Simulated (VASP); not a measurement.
Ti2Sn, 9 atoms in the cell. It takes space group P-62m (No. 189, hexagonal). The conventional cell has a = 6.820 Å, b = 6.820 Å, c = 4.020 Å, α = 90.00°, β = 90.00°, γ = 120.00°. Ti (site symmetry m2m) has 4 Sn at 2.58 to 2.66 Å as nearest neighbours. Ti (site symmetry m2m) has 5 Sn at 2.77 to 2.89 Å and 6 Ti at 3.06 to 3.15 Å as nearest neighbours. Sn (site symmetry -6) is surrounded by 9 Ti at 2.58 to 2.89 Å. Around Sn (site symmetry -62m) lie 9 Ti at 2.66 to 2.77 Å. The cell was built by a generator and needn't be a form met in nature.

- Program: VASP 6.6.1
- Task: relaxation of cell and atoms
- Functional: PBE
- Potentials or basis: VASP PAW PBE potentials, release 64 (Ti_sv, Sn_d)
- Cutoff: 520 eV
- k mesh: 3 × 3 × 4
- Occupations: gaussian, width 0.15 eV
- Spin: no spin polarisation
- Further INCAR settings: PREC = Normal; LREAL = Auto; ALGO = Fast; EDIFF = 0.0001; IBRION = 2; EDIFFG = -0.08; NSW = 24; ISIF = 3

Potentials or basis: VASP PAW PBE potentials, release 64 (Ti_sv, Sn_d).

Command:

```bash
$ cat potpaw_PBE.64/Ti_sv/POTCAR potpaw_PBE.64/Sn_d/POTCAR > POTCAR
$ mpirun -np 1 vasp_std > vasp.out
```

Hardware: 1 thread of Intel(R) Xeon(R) Platinum 8488C (Sapphire Rapids), with other jobs on the host.

How long does it take, and how much memory?

Wall time 36 min on 1 thread of Intel(R) Xeon(R) Platinum 8488C (Sapphire Rapids), on a shared host, peak memory 0.24 GiB. Counts: scf iterations 656, k points 9, ion steps 17.
